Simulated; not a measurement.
**Zone-centre phonons of Ga$_{2}$SbN at 15 GPa: input and output**

Level of theory: DFT PBE, scalar-relativistic, plane waves, PAW.

Launched with:
```bash
dft run input.yaml --threads 2 --pin off --max-ram 7168MiB --backend cpu --events-out ev --progress --plain --runs-dir out
```

Input (bare energies are in eV):
```yaml
crystal:
  lattice:
    - [3.0571451297, 0.0, 0.0]
    - [-1.5285725648, 2.6475653453, 0.0]
    - [0.0, 0.0, 7.9768230974]
  atoms:
    - { symbol: Ga, position: [0.3333333333, 0.6666666667, 0.1271815313] }
    - { symbol: Ga, position: [0.6666666667, 0.3333333333, 0.4592914614] }
    - { symbol: Sb, position: [0.6666666667, 0.3333333333, 0.7911385855] }
    - { symbol: "N", position: [0.3333333333, 0.6666666667, 0.3723884218] }
basis:
  ecutwfc: 420
kpoints:
  mp_grid: { grid: [18, 18, 6] }
hamiltonian:
  xc: pbe
scf:
  occupations: { method: fermi_dirac, width: 0.15 }
output:
  eigenvalues: true
phonons:
  method: dfpt
  eigenvectors: true
```

Results section of the output:
```
--- Phonons (Γ-DFPT): 8 representative perturbations + reference, on 524 of 1944 k-points (Σ response iterations 31) ---
  k mesh reduced under 2 symmetry operations, with k and −k counted as one. Each operation leaves every solved perturbation unchanged. A smaller set is not used because it would not reduce the number of displacements ...
  ASR residual: 5.750e-5 → 0.000e0 eV/Å²; symmetrization residual: 4.772e-5 eV/Å²
  ASR residual per site (eV/Å²): 5.71e-5 2.69e-5 5.46e-5 5.75e-5
  Γ frequencies (cm⁻¹): 0.00 0.00 0.00 30.44 30.44 75.32 75.32 159.42 271.14 526.72 601.37 601.37
  non-analytic LO–TO correction: not included (Born effective charges unavailable; polar crystals: no LO–TO splitting at Γ)
```

The run took 14 min on 2 threads of Arm Neoverse N1, with other jobs on the host, peak memory 3.5 GiB.

The cell was built by swapping an element in a database structure (itself possibly hypothetical) and relaxing; it need not be the stable form of this composition. In a metal, frequencies and elastic constants depend on the k mesh and the smearing, soft modes and shear constants most.